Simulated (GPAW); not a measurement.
The system is AgAu.

```
Ag Au
1.0
     3.05738    0.00000    0.00000
     0.00000    3.05738    0.00000
     0.00000    0.00000    4.29529
Ag Au
1 1
Cartesian
  0.0000 0.0000 0.0000
  1.5287 1.5287 2.1476
```

The cell was built by a generator and needn't be a form met in nature.

Base run:

* Program: GPAW 26.7.0
* Functional: LDA
* Potentials or basis: JTH PAW 2.0, LDA
* Cutoff: 600 eV
* Basis: pw
* k mesh: 9 × 9 × 6
* Occupations: fermi-dirac, width 0.05 eV
* Spin: no spin polarisation

Its results: band gap on the k mesh none (metal or under the smearing width); pressure -19.2 GPa.

Q: The run is repeated on the same cell with these changes: potentials or basis from JTH PAW 2.0, LDA to PAW data sets generated in the run's folder for this functional; valence electrons from 22 to 28. What comes out?

A: Band gap on the k mesh none (metal or under the smearing width); pressure -18.4 GPa.

Caveats: the program truncates these outside data sets (some runs); with these Cu and Au data sets, volumes or pressures lay over 1.5 % or 2 GPa off other programs in two to four cells of ten (some runs).

Of two timed runs behind this (LDA single point; inputs of 2 atoms), the shorter took 25 s of wall time and the longer 31 s, on one thread of Intel Xeon Platinum 8488C (Sapphire Rapids). The hosts were shared, so the times are rough.
